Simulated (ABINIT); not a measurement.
# Si2W (Fm-3m) in ABINIT: further runs

Aim: see how the results for Si2W move with the level of theory and the settings. Levels: PBE, SCAN. Tasks: relaxation of cell and atoms, single point.

All numbers are computed with ABINIT 10.8.3 (patched build); they aren't measurements. Logs are shortened: lines on timing, memory, paths and dates and some standing lists are left out, and cuts for length are marked. The log counts tension as positive stress, the text compression.

### Step 1. Starting point

Symmetry: Fm-3m, No. 225, cubic system. Conventional cell: a = 5.748 Å, b = 5.748 Å, c = 5.748 Å, α = 90.00°, β = 90.00°, γ = 90.00°. Around Si (site symmetry -43m) lie 4 W at 2.49 Å. W (site symmetry m-3m) has 8 Si at 2.49 Å as nearest neighbours.

The cell was built by a generator and needn't be a form met in nature.

### Step 2. Relaxation of cell and atoms, PBE

run.abi reads:

```
# Pseudopotentials
pp_dirpath "./"
pseudos "Si.GGA_PBE-JTH.xml, W.GGA_PBE-JTH.xml"

# Structure
acell 3*1.0 Angstrom
rprim
     0.0000000000     2.8741980800     2.8741980800
     2.8741980800     0.0000000000     2.8741980800
     2.8741980800     2.8741980800     0.0000000000
ntypat 2
znucl 14 74
natom 3
typat 1 1 2
xred
     0.2500000000     0.2500000000     0.2500000000
     0.7500000000     0.7500000000     0.7500000000
     0.0000000000     0.0000000000     0.0000000000
chkprim 0
chksymtnons 0
tolsym 1.0e-6

# Plane-wave basis
ecut 408.170794 eV
pawecutdg 30.0

# k points
kptopt 1
ngkpt 8 8 8
nshiftk 1
shiftk 0.0 0.0 0.0

# Exchange and correlation
ixc 11

# Bands and occupations
nband 15
occopt 3
tsmear 0.05 eV

# SCF cycle
nstep 100
tolvrs 1.0e-9

# Output
iomode 3
prtwf 0
prtden 0
prteig 0
prtebands 0
enunit 2

# Relaxation
ionmov 2
ntime 60
tolmxf 0.0002
optcell 2
dilatmx 1.15
ecutsm 0.5
chkdilatmx 0
```

Potentials or basis: JTH PAW PBE v2.0.

Started as:

```bash
$ abinit run.abi > log 2>&1
```

run.abo:

```text
.Version 10.8.3 of ABINIT
 Symmetries : space group Fm -3 m (#225); Bravais cF (face-center cubic)
================================================================================
 Values of the parameters that define the memory need of the present run
     intxc =       0    ionmov =       2      iscf =      17    lmnmax =      18
     lnmax =       6     mgfft =      32  mpssoang =       3    mqgrid =    3001
     natom =       3  nloc_mem =       2    nspden =       1   nspinor =       1
    nsppol =       1      nsym =      48    n1xccc =       1    ntypat =       2
    occopt =       3   xclevel =       2
       mpw =        1366          nfft =       32768          nkpt =          29
 PAW method is used; the additional fine FFT grid is defined by:
   mgfftf=        45    nfftf =     91125
================================================================================
================================================================================

--------------------------------------------------------------------------------
------------- Echo of variables that govern the present computation ------------
--------------------------------------------------------------------------------
 -outvars: echo values of preprocessed input variables --------
            acell      1.8897261259E+00  1.8897261259E+00  1.8897261259E+00 Bohr
              amu      2.80855000E+01  1.83850000E+02
       chkdilatmx           0
          chkprim           0
      chksymtnons           0
          dilatmx      1.15000000E+00
             ecut      1.50000000E+01 Hartree
           ecutsm      5.00000000E-01 Hartree
           enunit           2
           ionmov           2
              ixc          11
         kptrlatt        8    0    0      0    8    0      0    0    8
          kptrlen      6.14498104E+01
            natom           3
            nband          15
            ngfft          32      32      32
          ngfftdg          45      45      45
             nkpt          29
            nstep         100
             nsym          48
            ntime          60
           ntypat           2
           occopt           3
          optcell           2
        pawecutdg      3.00000000E+01 Hartree
         pawxcdev           0
           prtden           0
        prtebands           0
           prteig           0
            prtwf           0
            rprim      0.0000000000E+00  2.8741980800E+00  2.8741980800E+00
                       2.8741980800E+00  0.0000000000E+00  2.8741980800E+00
                       2.8741980800E+00  2.8741980800E+00  0.0000000000E+00
          spgroup         225
           tolmxf      2.00000000E-04
           tolsym      1.00000000E-06
           tolvrs      1.00000000E-09
           tsmear      1.83746611E-03 Hartree
            typat      1  1  2
           useylm           1
           xangst      1.4370990400E+00  1.4370990400E+00  1.4370990400E+00
                       4.3112971200E+00  4.3112971200E+00  4.3112971200E+00
                       0.0000000000E+00  0.0000000000E+00  0.0000000000E+00
            xcart      2.7157236014E+00  2.7157236014E+00  2.7157236014E+00
                       8.1471708042E+00  8.1471708042E+00  8.1471708042E+00
                       0.0000000000E+00  0.0000000000E+00  0.0000000000E+00
             xred      2.5000000000E-01  2.5000000000E-01  2.5000000000E-01
                       7.5000000000E-01  7.5000000000E-01  7.5000000000E-01
                       0.0000000000E+00  0.0000000000E+00  0.0000000000E+00
            znucl       14.00000   74.00000

================================================================================

 chkinp: Checking input parameters for consistency.

================================================================================
== DATASET  1 ==================================================================

--- !DatasetInfo
iteration_state: {dtset: 1, }
dimensions: {natom: 3, nkpt: 29, mband: 15, nsppol: 1, nspinor: 1, nspden: 1, mpw: 1366, }
cutoff_energies: {ecut:  15.0, pawecutdg:  30.0, }
electrons: {nelect:   2.20000000E+01, charge:   0.00000000E+00, occopt:   3.00000000E+00, tsmear:   1.83746611E-03, }
meta: {optdriver: 0, ionmov: 2, optcell: 2, iscf: 17, paral_kgb: 0, }
...

 Exchange-correlation functional for the present dataset will be:
  GGA: Perdew-Burke-Ernzerhof functional - ixc=11
  J.P.Perdew, K.Burke, M.Ernzerhof, PRL 77, 3865 (1996)

[... 33 lines left out ...]

   1.24381609E+03                                ecore*ucvol(ha*bohr**3)
--------------------------------------------------------------------------------

================================================================================

=== [ionmov= 2] Broyden-Fletcher-Goldfarb-Shanno method (forces)
================================================================================

--- Iteration: ( 1/60) Internal Cycle: (1/1)
--------------------------------------------------------------------------------

---SELF-CONSISTENT-FIELD CONVERGENCE--------------------------------------------
[... 426 lines left out ...]
 Difference of energy with previous step (new-old):
           Absolute (Ha)=-2.01545E-06
           Relative     =-2.61926E-08

 At Broyd/MD step   4, gradients are converged :
  max grad (force/stress) = 4.4668E-05 < tolmxf= 2.0000E-04 ha/bohr (free atoms)

================================================================================

 ----iterations are completed or convergence reached----

 Mean square residual over all n,k,spin=   15.128E-10; max=  65.487E-08
 reduced coordinates (array xred) for    3 atoms
       0.250000000000      0.250000000000      0.250000000000
       0.750000000000      0.750000000000      0.750000000000
      -0.000000000000      0.000000000000      0.000000000000
 rms dE/dt=  2.3747E-28; max dE/dt=  4.0390E-28; dE/dt below (all hartree)
    1       0.000000000000     -0.000000000000      0.000000000000
    2       0.000000000000      0.000000000000     -0.000000000000
    3       0.000000000000      0.000000000000      0.000000000000

 cartesian coordinates (angstrom) at end:
    1      1.47255281328728     1.47255281328728     1.47255281328728
    2      4.41765843986184     4.41765843986184     4.41765843986184
    3      0.00000000000000    -0.00000000000000    -0.00000000000000

 cartesian forces (hartree/bohr) at end:
    1     -0.00000000000000    -0.00000000000000     0.00000000000000
    2      0.00000000000000     0.00000000000000    -0.00000000000000
    3     -0.00000000000000     0.00000000000000     0.00000000000000
 frms,max,avg= 3.3571379E-29 6.4508676E-29   0.000E+00  0.000E+00  0.000E+00 h/b

 cartesian forces (eV/Angstrom) at end:
    1     -0.00000000000000    -0.00000000000000     0.00000000000000
    2      0.00000000000000     0.00000000000000    -0.00000000000000
    3     -0.00000000000000     0.00000000000000     0.00000000000000
 frms,max,avg= 1.7263097E-27 3.3171695E-27   0.000E+00  0.000E+00  0.000E+00 e/A
 length scales=  7.870725036404  7.870725036404  7.870725036404 bohr
              =  4.165008319723  4.165008319723  4.165008319723 angstroms
 Fermi (or HOMO) energy (hartree) =   0.27745   Average Vxc (hartree)=  -0.40900
 Eigenvalues (hartree) for nkpt=  29  k points:
 kpt#   1, nband= 15, wtk=  0.00195, kpt=  0.0000  0.0000  0.0000 (reduced coord)
  -2.41966   -1.10818   -1.10818   -1.10818   -0.16197    0.11331    0.11331    0.11331
   0.18867    0.24361    0.24361    0.41375    0.41375    0.41375    0.43818
      occupation numbers for kpt#   1
   2.00000    2.00000    2.00000    2.00000    2.00000    2.00000    2.00000    2.00000
   2.00000    2.00000    2.00000    0.00000    0.00000    0.00000    0.00000
 prteigrs : prtvol=0 or 1, do not print more k-points.

 Fermi (or HOMO) energy (eV) =   7.54984   Average Vxc (eV)= -11.12958
 Eigenvalues (   eV  ) for nkpt=  29  k points:
 kpt#   1, nband= 15, wtk=  0.00195, kpt=  0.0000  0.0000  0.0000 (reduced coord)
 -65.84230  -30.15519  -30.15519  -30.15519   -4.40739    3.08319    3.08319    3.08319
   5.13398    6.62884    6.62884   11.25858   11.25858   11.25858   11.92337
 prteigrs : prtvol=0 or 1, do not print more k-points.

--- !EnergyTerms
iteration_state     : {dtset: 1, itime: 4, icycle: 1, }
comment             : Components of total free energy in Hartree
kinetic             :  1.00637704271084E+01
hartree             :  1.88910323160921E+01
xc                  : -1.24603976583882E+01
Ewald energy        : -5.65926940615765E+01
psp_core            :  3.60767116436252E+00
local_psp           : -4.74616309611798E+01
PAW spherical_terms :  7.00559039286312E+00
internal            : -7.69466583807182E+01
'-kT*entropy'       : -6.13702271733566E-04
total_energy        : -7.69472720829900E+01
total_energy_eV     : -2.09384194122483E+03
...

--- !EnergyTermsDC
iteration_state     : {dtset: 1, itime: 4, icycle: 1, }
comment             : '"Double-counting" decomposition of free energy'
band_energy         : -9.82144792427797E+00
Ewald energy        : -5.65926940615765E+01
psp_core            :  3.60767116436252E+00
xc_dc               : -2.36739885429907E+01
PAW spherical_terms :  9.53380303893563E+00
internal            : -7.69466563255469E+01
'-kT*entropy'       : -6.13702271733566E-04
total_energy_dc     : -7.69472700278187E+01
total_energy_dc_eV  : -2.09384188530077E+03
...

--- !EnergyTermsWithPAWCore
iteration_state     : {dtset: 1, itime: 4, icycle: 1, }
comment             : 'Components of total free energy, including PAW core contributions'
Total energy        : -1.67229449166933E+04
Total energy DC     : -1.67229449146381E+04
Total energy (eV)   : -4.55054513298405E+05
Total energy DC (eV): -4.55054513242481E+05
...

 Cartesian components of stress tensor (hartree/bohr^3)
  sigma(1 1)= -4.46678464E-07  sigma(3 2)=  0.00000000E+00
  sigma(2 2)= -4.46678464E-07  sigma(3 1)=  0.00000000E+00
  sigma(3 3)= -4.46678464E-07  sigma(2 1)=  0.00000000E+00

-Cartesian components of stress tensor (GPa)         [Pressure=  1.3142E-02 GPa]
- sigma(1 1)= -1.31417341E-02  sigma(3 2)=  0.00000000E+00
- sigma(2 2)= -1.31417341E-02  sigma(3 1)=  0.00000000E+00
- sigma(3 3)= -1.31417341E-02  sigma(2 1)=  0.00000000E+00

== END DATASET(S) ==============================================================
================================================================================

 -outvars: echo values of variables after computation  --------
            acell      7.8707250364E+00  7.8707250364E+00  7.8707250364E+00 Bohr
           etotal     -7.6947270028E+01
            fcart     -8.0635845186E-30 -2.4190753556E-29  3.2254338075E-29
                       4.0317922593E-29  2.4190753556E-29 -6.4508676149E-29
                      -3.2254338075E-29  9.3419897622E-46  3.2254338075E-29
            rprim      0.0000000000E+00  7.0710678119E-01  7.0710678119E-01
                       7.0710678119E-01  0.0000000000E+00  7.0710678119E-01
                       7.0710678119E-01  7.0710678119E-01  0.0000000000E+00
           strten     -4.4667846440E-07 -4.4667846440E-07 -4.4667846440E-07
                       0.0000000000E+00  0.0000000000E+00  0.0000000000E+00
           xangst      1.4725528133E+00  1.4725528133E+00  1.4725528133E+00
                       4.4176584399E+00  4.4176584399E+00  4.4176584399E+00
                       6.1604750606E-29 -1.9788216466E-29 -2.2028317675E-29
             xred      2.5000000000E-01  2.5000000000E-01  2.5000000000E-01
                       7.5000000000E-01  7.5000000000E-01  7.5000000000E-01
                      -1.7558162229E-29  1.0078526363E-29  1.0839144654E-29
 Calculation completed.
```

Run time: 87 s. Hardware: 1 thread of Arm Neoverse V2, shared host; peak memory 0.13 GiB.

What came out:

* Free energy: -2093.8419 eV
* Band gap on the k mesh: none (metal or under the smearing width)
* Valence electrons inside the program's atomic spheres: Si 1.49; W 11.90

Levels at points of the mesh, in eV from the Fermi level:
| k point | band 7 | band 8 | band 9 | band 10 | band 11 | band 12 | band 13 | band 14 | band 15 |
| --- | --- | --- | --- | --- | --- | --- | --- | --- | --- |
| (0.00, 0.00, 0.00) | -4.47 | -4.47 | -2.42 | -0.92 | -0.92 | 3.71 | 3.71 | 3.71 | 4.37 |
| (0.50, 0.00, 0.00) | -3.77 | -3.77 | -1.99 | -0.35 | -0.35 | -0.21 | -0.21 | 0.90 | 5.65 |
| (0.50, 0.50, 0.00) | -6.64 | -2.98 | -2.98 | -1.26 | -1.05 | -1.05 | 0.48 | 5.18 | 6.22 |

Caveat: the cutoff is too short for stress, so the log's stress isn't used. Spin-orbit coupling is left out, which matters for the levels of W.

(Continued in part 2 of 2.)
